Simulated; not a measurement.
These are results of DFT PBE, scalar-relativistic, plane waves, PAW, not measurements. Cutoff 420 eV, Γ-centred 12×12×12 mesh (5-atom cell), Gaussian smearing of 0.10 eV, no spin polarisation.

Formation energies are uncorrected and count from the elements' standard states at the same level.

Question: Suggest a trial structure for a trigonal metal that holds Zr and 1 more element, with a formation energy near −1.01 eV/atom and a density near 6.04 g/cm³, in a cell of 5 atoms.

Answer: Zr₃F₂, space group R32 (No. 155). Zr has 2 F at 2.35 Å, 2 F at 2.58 Å and 8 Zr at 3.12–3.36 Å; F is surrounded by 3 Zr at 2.35 Å and 3 Zr at 2.58 Å.

```xyz
5
Lattice="2.7731 1.6011 3.2144 -2.7731 1.6011 3.2144 0.0000 -3.2021 3.2144" Properties=species:S:1:pos:R:3 pbc="T T T"
Zr    0.9709   -1.6817    4.8217
Zr    0.9709    1.6817    4.8217
Zr   -1.9419    0.0000    4.8217
F     0.0000    0.0000    3.1203
F     0.0000    0.0000    6.5230
```

The volume per atom is 17.13 Å³, the density is 6.04 g/cm³ and the formation energy is −1.01 eV/atom. The gap on the 12×12×12 mesh of the 5-atom cell is 0 eV (a metal).

It was reached by relaxing an invented guess, and it needn't be the stable form of this composition. The answer needn't be unique; the calculation gave this one.

Symmetry constrained the relaxation, so the result can be a saddle point.

Wall times with 5 atoms in the input, where recorded: PBE single point (2 runs), 8.3 to 42 s each; PBE cell relaxation (2 runs), 4 to 4.3 min each. They ran on one thread of Intel Xeon Platinum 8259CL (Skylake/Cascade Lake). This isn't a like-for-like benchmark. The hosts were shared, and the program was a development build.
